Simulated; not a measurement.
In ZrN (rock salt type) the Zr atom of the primitive cell, with all its periodic images, is moved by 0.06 Å along [111].

```yaml
crystal:
  lattice:
    - [0.00000, 2.30000, 2.30000]
    - [2.30000, 0.00000, 2.30000]
    - [2.30000, 2.30000, 0.00000]
  atoms:
    - { symbol: Zr, position: [0.00753, 0.00753, 0.00753] }
    - { symbol: N, position: [0.50000, 0.50000, 0.50000] }
```
Lattice in Å, positions in fractions of it.

All numbers below come from HSE06, plane waves, PAW datasets (generated soft set 1) in a development build.

Cutoff 420 eV; exchange singularity: Wigner-Seitz; k-mesh 4×4×4 Γ-centred; Fermi–Dirac smearing of 0.1 eV; no spin polarisation.

(1) What force results?

Results:

(1) The force on it along the displacement is -0.6107 eV/Å, a force constant of 10.18 eV/Å². The cell stands under a pressure of -5.7 GPa, which shifts the constant from its value at the relaxed volume.

```csv
atom,Fx (eV/Å),Fy (eV/Å),Fz (eV/Å)
Zr1,-0.3526,-0.3526,-0.3526
N2,0.3526,0.3526,0.3526
```

The k-mesh is coarse, so these values belong to this mesh and can lie far from the converged ones.
